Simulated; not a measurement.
# Ba on a Ni site in YbNi2P2, calculated

Computed with a plane-wave PAW code (scalar-relativistic, PAW set soft_2): PBEsol, no spin polarisation, 420 eV cutoff, k-mesh 4×4×2 shifted by half a step.

The relaxed host crystal (no gap at this level of theory):

```
Yb Ni P
1.0
    -1.89927    1.89927    4.65008
     1.89927   -1.89927    4.65008
     1.89927    1.89927   -4.65008
Yb Ni P
1 2 2
Cartesian
  0.0000 0.0000 0.0000
  0.0000 1.8993 2.3250
  1.8993 0.0000 2.3250
  0.0000 0.0000 3.5178
  0.0000 0.0000 5.7823
```

Supercell of 20 atoms, rows of the matrix [[-1,1,0],[-1,-1,-2],[-1,-1,0]] times the cell vectors; Ba on a Ni site at (0.750, 0.250, 0.500) in fractions of the cell above. Atoms are relaxed at the host's cell. The cell loses 1 of its 8 Ni, so this is a heavily doped crystal.

Distances from the Ba atom (Å), by shell of the perfect crystal:

```
shell  perfect crystal  relaxed, charge 0
  4 P             2.24               2.62
```

| charge | gap of the cell on the mesh (eV) |
| --- | --- |
| 0 | 0.00 |

Formation energy of the neutral defect: 7.93 eV, taking atoms from and to the elements' standard states (no corrections for gases), so it belongs to those chemical potentials alone.

Relaxed cell at charge 0:

```
YbNi2P2 Ba_Ni charge 0
1.0
     3.7985   -3.7985    0.0000
    -3.7985   -3.7985    0.0000
     0.0000    0.0000   -9.3002
Yb Ba Ni P
4 1 7 8
Direct
  0.9929 0.0071 0.9885
  0.5071 0.0071 0.5115
  0.5071 0.4929 0.9885
  0.9929 0.4929 0.5115
  0.7500 0.2500 0.2500
  0.2500 0.2500 0.7500
  0.2500 0.7500 0.2500
  0.7500 0.7500 0.7500
  0.2500 0.2500 0.2500
  0.7500 0.2500 0.7500
  0.7500 0.7500 0.2500
  0.2500 0.7500 0.7500
  0.0389 0.5389 0.0953
  0.4966 0.5034 0.6326
  0.4611 0.9611 0.0953
  0.0034 0.9966 0.6326
  0.0389 0.9611 0.4047
  0.4966 0.9966 0.8674
  0.4611 0.5389 0.4047
  0.0034 0.5034 0.8674
```

Caveats: 4f shell without a U, which puts 4f levels too near the Fermi level; a metal with Cr, Mn, Fe, Co or Ni was run without spin, and may be magnetic; small supercell, so energies and levels can be off by tenths of an eV; the atoms kept the symmetry of the start, so a distorted state could lie lower.

Wall time of the runs, where recorded: PBEsol single point (20 atoms), 2.1 s; PBEsol cell relaxation (5 atoms), 22 s; PBEsol relaxation (20 atoms), 25 s. They ran on 8 threads of Intel Xeon 6975P-C (Granite Rapids). Launch command: `dft run input.yaml --threads 8 --pin off --max-ram 14336MiB --backend cpu --events-out ev --progress --plain --runs-dir out`. Each time covers all that its run computed. The machines were shared with other jobs. The program was a development build.
